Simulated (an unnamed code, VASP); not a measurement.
TiSi2 in VASP and in the unnamed code

```
Ti Si
1.0
     3.56847    0.00000    0.00000
     0.00000    3.56847    0.00000
     0.00000    0.00000    3.69863
Ti Si
1 2
Direct
  0.00000 0.00000 0.50000
  0.50000 0.50000 0.00000
  0.00000 0.00000 0.00000
```

Alike in both runs: task relaxation of cell and atoms; functional PBE; k mesh 6 × 6 × 6; occupations gaussian, width 0.1 eV; no spin polarisation.

|  | VASP | unnamed code |
| --- | --- | --- |
| version | VASP 6.6.1 | unnamed code |
| potentials or method | VASP PAW PBE potentials, release 64 (Ti_sv, Si) | scalar-relativistic, plane waves, PAW |
| plane-wave cutoff (eV) | 600 | 420 |
| valence electrons in the cell | 20 | 20 |

VASP gave:

| Property | Result |
| --- | --- |
| gap on the k mesh at the Fermi level, each at its own relaxed structure (eV) | none |
| relaxed volume (Å³/atom) | 18.60 |
| relaxed cell length with the largest relative difference (Å) | 4.859 |
| energy change over the relaxation (meV/atom) | -1687 |

Q: Estimate the unnamed code's values.

A: gap on the k mesh at the Fermi level, each at its own relaxed structure (eV): none; relaxed volume (Å³/atom): 18.65; relaxed cell length with the largest relative difference (Å): 4.868; energy change over the relaxation (meV/atom): -1689.

A gap of «none» marks a metal or a gap that the smearing closes.

Caveats: the volume moved by over 15 % (VASP).

Run times:

- unnamed code: 21 s of wall time on 1 thread of an Arm Neoverse V2, started by `dft run input.yaml --threads 1 --pin off --max-ram 2560MiB --backend cpu --events-out ev --progress --plain --runs-dir out`.

Each time is that of a single run on a host shared with other jobs, which can slow it. The unnamed code's time covers its whole relaxation, of 13 steps. The unnamed code was a development build.
